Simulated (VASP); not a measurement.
**ScAlN$_{2}$ (ordered alloy on wurtzite lattice): one PBE single-point calculation in two programs**

```cif
data_structure
_symmetry_space_group_name_H-M 'P 1'
_symmetry_Int_Tables_number 1
_cell_length_a 3.3223
_cell_length_b 3.3223
_cell_length_c 5.1666
_cell_angle_alpha 90.000
_cell_angle_beta 90.000
_cell_angle_gamma 120.000
_cell_volume 49.39
loop_
_atom_site_label
_atom_site_type_symbol
_atom_site_fract_x
_atom_site_fract_y
_atom_site_fract_z
_atom_site_occupancy
Al1 Al 0.33333 0.66667 0.99899 1
Sc1 Sc 0.66667 0.33333 0.48570 1
N1 N 0.33333 0.66667 0.36206 1
N2 N 0.66667 0.33333 0.90325 1
```

The two codes use different PAW datasets and cutoffs. VASP's cell holds 24 valence electrons and the unnamed code's 24. The unnamed code's stress includes a Pulay correction; VASP's doesn't. The unnamed code solved a whole band path, VASP its corner points and band edges.

Cutoffs: 520 eV in VASP, 420 eV in the unnamed code. k meshes: 12×12×6 and 12×12×6.

```json
{"": "gap between bands v and c", "VASP": "3.20 eV", "unnamed code": "3.21 eV"}
{"": "least direct gap", "VASP": "3.20 eV", "unnamed code": "3.21 eV"}
{"": "pressure", "VASP": "3.1 GPa", "unnamed code": "2.7 GPa"}
{"": "largest force", "VASP": "0.13 eV/Å", "unnamed code": "0.13 eV/Å"}
```

Band v is the last that the valence electrons fill when counted band by band, and c is the next. Levels in eV from the top of v, the unnamed code:

| point | v−1 | v | c | c+1 |
| --- | --- | --- | --- | --- |
| Γ | -0.61 | -0.33 | 3.26 | 5.04 |
| M | -0.54 | -0.26 | 3.69 | 4.89 |
| K | -1.34 | -0.06 | 3.26 | 5.17 |
| A | -0.60 | -0.60 | 4.85 | 5.37 |
| L | -0.27 | -0.23 | 3.79 | 4.80 |
| H | -0.83 | 0.00 | 3.21 | 4.58 |

VASP:

```json
{"point": "Γ", "v−1": "-0.62", "v": "-0.33", "c": "3.26", "c+1": "5.03"}
{"point": "M", "v−1": "-0.54", "v": "-0.26", "c": "3.68", "c+1": "4.89"}
{"point": "K", "v−1": "-1.34", "v": "-0.06", "c": "3.24", "c+1": "5.16"}
{"point": "A", "v−1": "-0.61", "v": "-0.61", "c": "4.85", "c+1": "5.36"}
{"point": "L", "v−1": "-0.27", "v": "-0.23", "c": "3.78", "c+1": "4.80"}
{"point": "H", "v−1": "-0.83", "v": "0.00", "c": "3.20", "c+1": "4.57"}
```

Forces (eV/Å), VASP:

```tsv
atom	Fx	Fy	Fz
Al	0.000	0.000	-0.127
Sc	0.000	0.000	0.079
N	0.000	0.000	0.053
N	0.000	0.000	-0.005
```

unnamed code:

| atom | Fx | Fy | Fz |
| --- | --- | --- | --- |
| Al | 0.000 | 0.000 | -0.126 |
| Sc | 0.000 | 0.000 | 0.051 |
| N | 0.000 | 0.000 | 0.123 |
| N | 0.000 | 0.000 | -0.048 |

Time and hardware: the PBE single point behind this (4 atoms in its input) took 2 min of wall time on one MPI rank of Intel Xeon Platinum 8488C. The command was `mpirun -np 1 vasp_std`. The host was shared with other jobs.
